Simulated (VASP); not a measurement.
# GaAs in VASP: relaxation of the atoms with PBEsol

Aim: the relaxation of the atoms of GaAs with PBEsol.

Program: VASP 6.6.1. These are calculated values, not measurements. Logs are shortened: lines on timing, memory, paths and dates and some standing lists are left out, and cuts for length are marked.

## 1. The slab as given

The cell holds a slab with vacuum, 12 atoms: a = 4.004 Å, b = 5.663 Å, c = 30.438 Å, α = 90.00°, β = 90.00°, γ = 90.00°.

The cell was built by a generator and needn't be a form met in nature.

## 2. Relaxation of the atoms, PBEsol

File INCAR:

```
SYSTEM = GaAs
PREC = Accurate ; ENCUT = 520
EDIFF = 1E-6 ; ISMEAR = 0
SIGMA = 0.05 ; LREAL = .False.
LASPH = .True. ; NELM = 120
ALGO = Fast ; ISIF = 2
LWAVE = .False. ; LCHARG = .False.
LDIPOL = .True. ; IDIPOL = 3
DIPOL = 0.5 0.5 0.500 ; GGA = PS
IBRION = 2 ; NSW = 90
EDIFFG = -0.02 ; KPAR = 4
```

File KPOINTS:

```
Automatic mesh
0
Gamma
  8 6 1
  0 0 0
```

File POSCAR:

```
GaAs
1.0
    4.0044022200      0.0000000000      0.0000000000
    0.0000000000      5.6630800000      0.0000000000
    0.0000000000      0.0000000000     30.4381388300
Ga As
6 6
Direct
    0.0000000000      0.0000000000      0.3355522500
    0.5000000000      0.5000000000      0.4013300400
    0.0000000000      1.0000000000      0.4671111100
    0.5000000000      0.5000000000      0.5328888900
    0.0000000000      1.0000000000      0.5986699600
    0.5000000000      0.5000000000      0.6644477500
    0.5000000000      0.2500000000      0.3355522500
    0.0000000000      0.7500000000      0.4013300400
    0.5000000000      0.2500000000      0.4671111100
    0.0000000000      0.7500000000      0.5328888900
    0.5000000000      0.2500000000      0.5986699600
    0.0000000000      0.7500000000      0.6644477500
```

Potentials or basis: VASP PAW PBE potentials, release 64 (Ga_d, As).

On the command line:

```sh
$ cat potpaw_PBE.64/Ga_d/POTCAR potpaw_PBE.64/As/POTCAR > POTCAR
$ mpirun -np 4 vasp_std > vasp.out
```

OUTCAR:

```text
SYSTEM = GaAs
   PREC = Accurate
   ENCUT = 520
   EDIFF = 1E-6
   ISMEAR = 0
   LREAL = .False.
   LASPH = .True.
   NELM = 120
   ISIF = 2
   GGA = PS
   IBRION = 2
   NSW = 90
   EDIFFG = -0.02

 ion  position               nearest neighbor table
   1  0.000  0.000  0.336-   8 2.45   7 2.45   7 2.45
   2  0.500  0.500  0.401-   7 2.45   8 2.45   8 2.45   9 2.45
   3  0.000  0.000  0.467-  10 2.45   9 2.45   9 2.45   8 2.45
   4  0.500  0.500  0.533-   9 2.45  10 2.45  10 2.45  11 2.45
   5  0.000  0.000  0.599-  12 2.45  11 2.45  11 2.45  10 2.45
   6  0.500  0.500  0.664-  11 2.45  12 2.45  12 2.45
   7  0.500  0.250  0.336-   2 2.45   1 2.45   1 2.45
   8  0.000  0.750  0.401-   1 2.45   2 2.45   2 2.45   3 2.45
   9  0.500  0.250  0.467-   4 2.45   3 2.45   3 2.45   2 2.45
  10  0.000  0.750  0.533-   3 2.45   4 2.45   4 2.45   5 2.45
  11  0.500  0.250  0.599-   6 2.45   5 2.45   5 2.45   4 2.45
  12  0.000  0.750  0.664-   5 2.45   6 2.45   6 2.45

  LATTYP: Found a simple orthorhombic cell.
 ALAT       =     4.0044022200
 B/A-ratio  =     1.4142135802
 C/A-ratio  =     7.6011692027

  Lattice vectors:

 A1 = (   4.0044022200,   0.0000000000,   0.0000000000)
 A2 = (   0.0000000000,   5.6630800000,   0.0000000000)
 A3 = (   0.0000000000,   0.0000000000,  30.4381388300)

Analysis of symmetry for initial positions (statically):
=====================================================================
 Subroutine PRICEL returns:
 Original cell was already a primitive cell.

 Routine SETGRP: Setting up the symmetry group for a
 simple orthorhombic supercell.

 Subroutine GETGRP returns: Found  4 space group operations
 (whereof  2 operations were pure point group operations)
 out of a pool of  8 trial point group operations.

The static configuration has the point symmetry C_1h.
 The point group associated with its full space group is C_2v.

Analysis of symmetry for dynamics (positions and initial velocities):
=====================================================================
 Subroutine PRICEL returns:
 Original cell was already a primitive cell.

 Routine SETGRP: Setting up the symmetry group for a
 simple orthorhombic supercell.

 Subroutine GETGRP returns: Found  4 space group operations
 (whereof  2 operations were pure point group operations)
 out of a pool of  8 trial point group operations.

The dynamic configuration has the point symmetry C_1h.
 The point group associated with its full space group is C_2v.

 Subroutine INISYM returns: Found  4 space group operations
 (whereof  2 operations are pure point group operations),
 and found     1 'primitive' translations

----------------------------------------------------------------------------------------

                                     Primitive cell

  volume of cell :     690.2533

  direct lattice vectors                    reciprocal lattice vectors
     4.004402220  0.000000000  0.000000000     0.249725164  0.000000000  0.000000000
     0.000000000  5.663080000  0.000000000     0.000000000  0.176582354  0.000000000
     0.000000000  0.000000000 30.438138830     0.000000000  0.000000000  0.032853520

  length of vectors
     4.004402220  5.663080000 30.438138830     0.249725164  0.176582354  0.032853520

  position of ions in fractional coordinates (direct lattice)
     0.000000000  0.000000000  0.335552250
     0.500000000  0.500000000  0.401330040
     0.000000000  0.000000000  0.467111110
     0.500000000  0.500000000  0.532888890
     0.000000000  0.000000000  0.598669960
     0.500000000  0.500000000  0.664447750
     0.500000000  0.250000000  0.335552250
     0.000000000  0.750000000  0.401330040
     0.500000000  0.250000000  0.467111110
     0.000000000  0.750000000  0.532888890
     0.500000000  0.250000000  0.598669960
     0.000000000  0.750000000  0.664447750

  ion indices of the primitive-cell ions
[... 72 lines left out ...]
   ISTART =      0    job   : 0-new  1-cont  2-samecut
   ICHARG =      2    charge: 1-file 2-atom 10-const
   ISPIN  =      1    spin polarized calculation?
   LNONCOLLINEAR =      F non collinear calculations
   LSORBIT =      F    spin-orbit coupling
   LASPH  =      T    aspherical Exc in radial PAW
   ENCUT  =  520.0 eV  38.22 Ry    6.18 a.u.   7.45 10.53 56.59*2*pi/ulx,y,z
   NELM   =    120;   NELMIN=  2; NELMDL= -5     # of ELM steps
   EDIFF  = 0.1E-05   stopping-criterion for ELM
   LREAL  =      F    real-space projection
   EDIFFG = -.2E-01   stopping-criterion for IOM
   NSW    =     90    number of steps for IOM
   IBRION =      2    ionic relax: 0-MD 1-quasi-New 2-CG
   NFREE  =      1    steps in history (QN), initial steepest desc. (CG)
   ISIF   =      2    stress and relaxation
   ISYM   =      2    0-nonsym 1-usesym 2-fastsym
   POTIM  = 0.5000    time-step for ionic-motion
   TEBEG  =    0.0;   TEEND  =   0.0 temperature during run
   PSTRESS=    0.0 pullay stress
   NELECT =     108.0000    total number of electrons
   NUPDOWN=      -1.0000    fix difference up-down
   EMIN   =  10.00;   EMAX   =-10.00  energy-range for DOS
   EFERMI =   0.00;   METHOD = LEGACY
   ISMEAR =     0;   SIGMA  =   0.05  broadening in eV -4-tet -1-fermi 0-gaus
   EFERMI_NEDOS =   21; number of points for ismear=-14 and -15
   IALGO  =     68    algorithm
   IMIX   =      4    mixing-type and parameters
     AMIX     =   0.40;   BMIX     =  1.00
     AMIX_MAG =   1.60;   BMIX_MAG =  1.00
  volume/ion in A,a.u.               =      57.52       388.17
  Fermi-wavevector in a.u.,A,eV,Ry     =   0.882158  1.667038 10.588101  0.778203
  Thomas-Fermi vector in A             =   2.002752
   LORBIT       =      0    0 simple, 1 ext, 2 COOP (PROOUT), +10 PAW based schemes
   GGA     = PS    functional components
   LHFCALC =     F    Hartree Fock is set to
   AEXX    =    0.0000 exact exchange contribution
   IVDW    =     0    specifies the selected vdW correction
   LEPSILON=     F    determine dielectric tensor
   LRPA    =     F    only Hartree local field effects (RPA)
 conjugate gradient relaxation of ions
 non-spin polarized calculation
 RMM-DIIS sequential band-by-band and
 Gauss-broadening in eV      SIGMA  =   0.05
  energy-cutoff  :      520.00
  volume of cell :      690.25
 maximum number of plane-waves:     18667
 NGX is ok and might be reduce to    30
   NGX = 15   NGY = 21   NGZ =113

--------------------------------------- Ionic step        1  -------------------------------------------

 number of electron     108.0000061 magnetization

 Free energy of the ion-electron system (eV)
  ---------------------------------------------------
  ext. energy  EPLUGINS =         0.00000000
  ---------------------------------------------------
  free energy    TOTEN  =       -51.19375806 eV

  energy without entropy =      -51.19375806  energy(sigma->0) =      -51.19375806

------------------------ aborting loop because EDIFF is reached ----------------------------------------

  FORCE on cell =-STRESS in cart. coord.  units (eV):
  Direction    XX          YY          ZZ          XY          YZ          ZX
  --------------------------------------------------------------------------------------
  -------------------------------------------------------------------------------------
  Total       -2.0376061     -1.9071990      1.0148551      0.0000000      0.0000000      0.0000000
  in kB       -4.7295773     -4.4268836      2.3556248      0.0000000      0.0000000      0.0000000
  external PRESSURE =      -2.2669453 kB  Pullay stress =       0.0000000 kB
[... 119 lines left out ...]
  FREE ENERGIE OF THE ION-ELECTRON SYSTEM (eV)
  ---------------------------------------------------
  free  energy   TOTEN  =       -52.0188188265 eV

  energy  without entropy=      -52.0188188265  energy(sigma->0) =      -52.01881883

[... ionic steps 4 to 13 ...]

--------------------------------------- Ionic step       14  -------------------------------------------

 number of electron     108.0000035 magnetization

------------------------ aborting loop because EDIFF is reached ----------------------------------------
[... 41 lines left out ...]
--------------------------------------- Ionic step       15  -------------------------------------------

 number of electron     108.0000035 magnetization

 dipolmoment           0.000000      0.000000      0.000000 electrons x Angstroem

------------------------ aborting loop because EDIFF is reached ----------------------------------------

  FORCE on cell =-STRESS in cart. coord.  units (eV):
  Direction    XX          YY          ZZ          XY          YZ          ZX
  --------------------------------------------------------------------------------------
  -------------------------------------------------------------------------------------
  Total       -2.4888001     -1.2373304     -0.4556689      0.0000000      0.0000000      0.0000000
  in kB       -5.7768637     -2.8720221     -1.0576731      0.0000000      0.0000000      0.0000000
  external PRESSURE =      -3.2355196 kB  Pullay stress =       0.0000000 kB
[... 33 lines left out ...]
--------------------------------------- Ionic step       16  -------------------------------------------

 number of electron     108.0000032 magnetization

 dipolmoment           0.000000      0.000000     -0.000000 electrons x Angstroem

 Free energy of the ion-electron system (eV)
  ---------------------------------------------------
  ext. energy  EPLUGINS =         0.00000000
  ---------------------------------------------------
  free energy    TOTEN  =       -52.58653338 eV

  energy without entropy =      -52.58653338  energy(sigma->0) =      -52.58653338

 E-fermi :  -1.2515     XC(G=0):  -4.3053

 val. band max:       -1.4925220803   @ k =   0.0000   0.0000   0.0000
 cond. band min:      -0.6581737474   @ k =   0.5000   0.0000   0.0000
 fundamental gap:      0.8343483329
 Fermi energy:        -1.2514757986

 k-point     1 :       0.0000    0.0000    0.0000
  band No.  band energies     occupation
      1     -16.4356      2.00000
      2     -16.4353      2.00000
      3     -16.3519      2.00000
      4     -16.3502      2.00000
      5     -16.3135      2.00000
      6     -16.3084      2.00000
[... 1329 lines left out ...]
     63       2.7250      0.00000
     64       2.7250      0.00000

------------------------ aborting loop because EDIFF is reached ----------------------------------------

 vacuum level on the upper side and lower side of the slab       (xc-potential included)        -0.109        -0.109

  FORCE on cell =-STRESS in cart. coord.  units (eV):
  Direction    XX          YY          ZZ          XY          YZ          ZX
  --------------------------------------------------------------------------------------
  -------------------------------------------------------------------------------------
  Total       -2.5070424     -1.2388754     -0.3551862      0.0000000      0.0000000      0.0000000
  in kB       -5.8192066     -2.8756082     -0.8244383      0.0000000      0.0000000      0.0000000
  external PRESSURE =      -3.1730844 kB  Pullay stress =       0.0000000 kB
[... 27 lines left out ...]
  FREE ENERGIE OF THE ION-ELECTRON SYSTEM (eV)
  ---------------------------------------------------
  free  energy   TOTEN  =       -52.5865333834 eV

  energy  without entropy=      -52.5865333834  energy(sigma->0) =      -52.58653338

 reached required accuracy - stopping structural energy minimisation

 vacuum level on the upper side and lower side of the slab         3.310         3.310
```

Run time: 39 min. Hardware: 4 MPI ranks of AMD EPYC 9R45 (Zen 5), shared host; peak memory 1.2 GiB.

What came out:

```yaml
Free_energy: -52.5865 eV
Energy_gained_by_relaxing: 116.1 meV/atom
Ionic_steps: 16
Largest_force_after_relaxing: 0.018 eV/Å
Band_gap_on_the_k_mesh: 0.83 eV, indirect (least direct gap 0.99 eV)
```

Forces on the atoms (eV/Å):
```
Ga   0.000 -0.006  0.017
Ga   0.000  0.002 -0.006
Ga   0.000  0.014 -0.002
Ga   0.000  0.014  0.002
Ga   0.000  0.002  0.006
Ga   0.000 -0.006 -0.017
As   0.000 -0.006  0.016
As   0.000  0.007 -0.003
As   0.000 -0.011  0.010
As   0.000 -0.011 -0.010
As   0.000  0.007  0.003
As   0.000 -0.006 -0.016
```

Step by step:
| step | energy change (eV) | largest force (eV/Å) | pressure (GPa) |
| --- | --- | --- | --- |
| 1 | 0.0000 | 1.5904 | -0.23 |
| 2 | -0.4066 | 1.2996 | -0.20 |
| 3 | -0.8251 | 0.9535 | -0.15 |
| 4 | -1.1441 | 0.6318 | -0.32 |
| 5 | -1.3010 | 0.4968 | -0.51 |
| 6 | -1.3443 | 0.2957 | -0.46 |
| 7 | -1.3445 | 0.3181 | -0.45 |
| 8 | -1.3656 | 0.2015 | -0.40 |
| 9 | -1.3737 | 0.1491 | -0.37 |
| 10 | -1.3857 | 0.0941 | -0.36 |
| 11 | -1.3877 | 0.0987 | -0.34 |
| 12 | -1.3906 | 0.0954 | -0.33 |
| 13 | -1.3909 | 0.0651 | -0.34 |
| 14 | -1.3924 | 0.0307 | -0.32 |
| 15 | -1.3925 | 0.0299 | -0.32 |
| 16 | -1.3928 | 0.0176 | -0.32 |

Final structure:
```
Ga As
1.0
     4.00440    0.00000    0.00000
     0.00000    5.66308    0.00000
     0.00000    0.00000   30.43814
Ga As
6 6
Direct
  0.00000 0.05669 0.35046
  0.50000 0.47896 0.39782
  0.00000 0.98332 0.46849
  0.50000 0.48332 0.53151
  0.00000 0.97896 0.60218
  0.50000 0.55669 0.64954
  0.50000 0.26490 0.32699
  0.00000 0.73047 0.40215
  0.50000 0.23567 0.46554
  0.00000 0.73567 0.53446
  0.50000 0.23047 0.59785
  0.00000 0.76490 0.67301
```

Levels at points of the mesh, in eV from the valence-band top:
```tsv
k point	band 51	band 52	band 53	band 54	band 55	band 56	band 57	band 58
(0.00, 0.00, 0.00)	-0.56	-0.45	-0.25	0.00	0.99	1.46	1.60	1.68
(0.50, 0.00, 0.00)	-1.77	-1.77	-1.10	-1.10	0.83	0.83	1.76	1.76
(0.00, 0.50, 0.00)	-1.03	-1.03	-0.90	-0.90	1.05	1.05	1.75	1.75
(0.50, 0.50, 0.00)	-1.35	-1.35	-0.93	-0.93	1.18	1.18	2.64	2.64
```

Caveat: the PAW data sets were made with another functional, which shifts forces and pressure a little. As with any semilocal functional, this PBEsol gap is likely too small.
